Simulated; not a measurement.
## Two states of CuO

```xyz
4
Lattice="4.2045 2.1022 2.1022 2.1022 4.2045 2.1022 2.1022 2.1022 4.2045" Properties=species:S:1:pos:R:3 pbc="T T T"
Cu    0.0000    0.0000    0.0000
Cu    4.2045    4.2045    4.2045
O     2.1022    2.1022    2.1022
O     6.3067    6.3067    6.3067
```

Level: r2SCAN; 500 eV; 7×7×7 Γ-centred mesh; fermi-dirac occupations (width 0.0119 eV); the program, fixed geometry.

State A: Cu1 up, Cu2 up, O3 up, O4 up (collinear spin). State B: no moments (collinear spin).

Q: Compare the two self-consistent states.

A: State A is lower by 26.7 meV an atom at zero smearing.

```csv
state,free energy (meV/atom),largest moment in a small sphere (μB),net moment (μB/cell),gap on mesh (eV),pressure (GPa),largest force (eV/Å)
A,0.0,0.65,1.99,metal,0.1,0.00
B,26.6,0.00,0.00,metal,-2.6,0.00
```

Origin: a known structure type with other elements, at an estimated volume, so it need not be a known compound. Caveats: the k mesh is coarse if the cell is a metal.

Of two timed runs behind this (inputs of 4 atoms), the shorter needed 57 s of wall time and the longer 81 s, on one thread (processor not recorded). The program was a development build.
